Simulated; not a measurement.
# Notes on CaC2

```
Ca C
1.0
     0.00000    3.65889    0.00000
     3.65889    0.00000    0.00000
     1.82944    1.82944   -3.07877
Ca C
1 2
Cartesian
  0.0000 0.0000 0.0000
  1.8294 1.8294 -0.6459
  3.6589 3.6589 -2.4328
```

Level: r2SCAN, no spin polarisation; 500 eV; 8×8×8 Γ-centred mesh; fermi-dirac occupations (width 0.1 eV); the program, fixed geometry.

- Formation energy: -0.04 eV an atom against the elements' usual phases (free molecules for gases, crystals otherwise, with no correction for O₂ or N₂), too near zero to call. Relaxing would lower it.
- Forces: The largest is on C2 (and as large on other atoms): 3.51 eV/Å, components (0.00, 0.00, 3.51). It makes 0° with the line to a nearest neighbour, C3 at 1.29 Å, pointing towards it.
- Electronic structure: The gap is 0.79 eV, indirect (the least direct gap found is 2.14 eV). A semilocal functional usually gives too small a gap.
- Stress: The pressure is 7.4 GPa (compression positive), so with the atoms held at these fractions the cell would first expand; the forces are large, so a full relaxation may end otherwise. The principal stresses -0.6, 11.5, 11.5 GPa differ, so its shape would change too.

Origin: a known structure type with other elements, at an estimated volume, so it need not be a known compound. Caveats: atoms or cell far from equilibrium.

The run behind this (3 atoms in its input) took 28 s on one thread (processor not recorded). The program was a development build.
